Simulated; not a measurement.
The calculation used an electronic-structure code, DFT PBE, scalar-relativistic, plane waves, PAW. All cells share a 420 eV cutoff and Γ-centred k meshes spaced about 0.3 Å⁻¹ or finer (0.25 for metals, 2π included). No spin polarisation.

Temperature and zero-point effects are left out.

Compare these two cells of Li3GeN, each relaxed at this level.

A.

```xyz
5
Lattice="3.2360 1.8683 1.7935 -3.2360 1.8683 1.7935 0.0000 -3.7366 1.7935" Properties=species:S:1:pos:R:3 pbc="T T T"
Li    1.8756   -1.0829    3.9435
Li   -1.8756   -1.0829    3.9435
Li    0.0000    2.1658    3.9435
Ge    0.0000    0.0000    2.5519
N     0.0000    0.0000    4.4262
```

B.

```xyz
10
Lattice="2.4506 -5.0025 0.0000 2.4506 5.0025 0.0000 0.0000 0.0000 5.2017" Properties=species:S:1:pos:R:3 pbc="T T T"
Li    0.0000    0.0000    0.0000
Li    0.0000    0.0000    2.6008
Li    1.2253    2.5012    0.0000
Li    1.2253    2.5012    2.6008
Li    1.2253   -2.5012    2.6008
Li    1.2253   -2.5012    0.0000
Ge    2.4506   -0.5013    1.3004
Ge    2.4506    0.5013    3.9013
N     2.4506    3.5563    1.3004
N     2.4506   -3.5563    3.9013
```

Problem. Which would you expect to be lower, and how large is the difference?

Solution. A is lower, by 56 meV/atom. A has space group R3m (No. 160), 13.0 Å³/atom and no gap on its mesh; B has space group Cmcm (No. 63), 12.8 Å³/atom and no gap. Counting Ge or Li atoms around N (for each partner element, those within 1.25 times its shortest distance or 1.15 times the sum of covalent radii, where it is the nearest in units of that sum or under 1.3), A has N 7 and B has N 6. Both come from trial cells of a structure search, whose lowest cell (Cm, 12.6 Å³/atom) lies 133 meV/atom below the lower of the two.

Cells relaxed within their symmetry can be saddle points. Some candidate types were left out of the draw beforehand, so a known form may be missing.

Timing: 3 of the runs behind this (PBE cell relaxation; inputs of 5 to 10 atoms) needed 99 s to 6.8 min of wall time each, on one thread of Intel Xeon 6975P-C (Granite Rapids). Launch command: `dft run input.yaml --threads 1 --pin off --max-ram 2560MiB --backend cpu --events-out ev --progress --plain --runs-dir out`. The hosts were shared, and the program was a development build.
